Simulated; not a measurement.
Input

```yaml
crystal:
  lattice:
    - [-1.6109089964, 1.6109089964, 1.6109089964]
    - [1.6109089964, -1.6109089964, 1.6109089964]
    - [1.6109089964, 1.6109089964, -1.6109089964]
  atoms:
    - { symbol: Pd, position: [0.0, 0.0, 0.0] }
hamiltonian:
  xc: pbe
  pseudopotentials:
    kind: paw
    paw:
      Pd: "pseudopotentials/Pd.paw"
basis:
  ecutwfc: 420
  fft_grid_basis: typed
kpoints:
  mp_grid: { grid: [23, 23, 23], shift: [0, 0, 0] }
magnetization:
  spin_polarized: false
scf:
  occupations: { method: fermi_dirac, width: 0.1 }
output:
  stress: true
```

and its output:

```
Engine: dft, x86_64-unknown-linux-gnu
Pseudopotentials: kind: paw
Pseudopotential: Pd, paw, valence charge 18, recommended cutoff 420 eV (normal) 
Functional definition: PBE
  parameter kappa = 0.804
  parameter beta = 0.06672455060314922
  exchange = pbe_x(kappa = kappa, mu = beta*pi^2/3)
  correlation = pbe_c(beta = beta)
Crystal: 1 atoms, lattice volume = 16.721 Å³
Basis set: ecut = 420 eV, 321 PW (Γ)
Bands: 13, of which v1, the nominal top of the filled ones, is band 9 counted from 1 (8 counted from 0)
Symmetry: 48 space group operations
Space group: Im-3m (ITA 229), of the structure as read, at distance tolerance 2.6e-5 Å
k-points: 364 of 12167
Non-local potential: Pd, projectors of the file, l = 0: 2, l = 1: 2, l = 2: 2, l = 3: 1
PAW form: soft (Blöchl's): semilocal exchange-correlation on the pseudo side does not see the compensation charge
PAW one-centre angular grid: Pd, 590 points (default); XC on 64 Gauss nodes
Initial density: superposition of atomic densities (neutral atoms: chi_scale 0, normalization atom), corrected by the library's trained network
Initial wavefunctions: pseudopotential atomic-orbital guess
Functional: x = pbe(κ = 0.804, μ = 0.2195149727645171), c = pbe(β = 0.06672455060314922)
SCF iter   1: F=—  HF=-6972.783315 eV  |F-HF|=—  |Δ(HF+E_count)|=         —  Δρ=3.44e-3  dr2=9.96e-4  ethr=1.77e-3  ⟨swp⟩=5.0  Hψ=27190  notcnv=0
SCF iter   2: F=—  HF=-6972.783213 eV  |F-HF|=—  |Δ(HF+E_count)|=   1.02e-4  Δρ=1.58e-3  dr2=1.13e-4  ethr=5.53e-6  ⟨swp⟩=1.2  Hψ=7761  notcnv=0
SCF iter   3: F=—  HF=-6972.783338 eV  |F-HF|=—  |Δ(HF+E_count)|=   1.25e-4  Δρ=4.94e-4  dr2=1.20e-5  ethr=6.30e-7  ⟨swp⟩=1.9  Hψ=5953  notcnv=0
SCF iter   4: F=—  HF=-6972.783352 eV  |F-HF|=—  |Δ(HF+E_count)|=   1.43e-5  Δρ=5.92e-5  dr2=1.84e-7  ethr=6.64e-8  ⟨swp⟩=2.4  Hψ=6163  notcnv=0
iter 5 did not close the SCF: its close was put off for the readings that it lacked (scf_convergence_deferred on its scf_iter line)
SCF iter   5: F=-6972.783353 eV  HF=-6972.783353 eV  |F-HF|=6.96e-9  |Δ(HF+E_count)|=   2.83e-7  Δρ=1.13e-5  dr2=1.84e-8  ethr=1.02e-9  ⟨swp⟩=2.3  Hψ=6897  notcnv=0
SCF iter   6: F=-6972.783353 eV  HF=-6972.783353 eV  |F-HF|=5.82e-11  |Δ(HF+E_count)|=   1.93e-9  Δρ=1.92e-6  dr2=2.93e-10  ethr=1.02e-10  ⟨swp⟩=2.0  Hψ=14375  notcnv=0
SCF 1 converged in 6 iterations: F = -6972.783353 eV  dr2 = 2.93e-10
SCF converged after 6 iterations
Free energy (F): -6972.783353 eV
Harris-Foulkes:  -6972.783353 eV  (|F-HF|=5.82e-11)
Internal energy: -6972.734642 eV  (E = F + TS)
E sigma→0 (E₀):  -6972.758997 eV
Entropy (-TS):   -0.048711 eV (-48.711 meV/atom)
Fermi energy:    16.696230 eV
--- Per-component energies (eV) ---
  E_band       = -184.723567
  E_kinetic    = 511.811566
  E_local      = -1924.030202  (includes V_loc(G=0)·N_el)
  E_nonlocal   = 217.641992
  E_hartree    = 774.816581
  E_xc         = -167.619840
  E_vxc        = -210.166353  (∫ρ·V_xc dr)
  E_paw        = -3750.384647  (= ΣΔE_a)
  E_vpaw       = -329.614593  (= ΣTr[D̂ρ^β])
  E_aug_tail   = 0.000227  (compensation charges beyond the density's cutoff)
  E_ewald      = -2634.970318
  E_smearing   = -0.048711  (= −TS)
  E_closure    = 0.000000  (closes the sum)
  Σ components = -6972.783353   (vs F -6972.783353, Δ=0.00e0)
--- Stress (GPa, compression-positive) ---
      -10.160474       0.000000      -0.000000
       -0.000000     -10.160474       0.000000
        0.000000      -0.000000     -10.160474
  P = ⅓ Tr σ = -10.1605 GPa (-101.605 kbar)
```

The PBE equation of state behind this took 6.8 s of wall time on one thread (processor not recorded). The program was a development build.
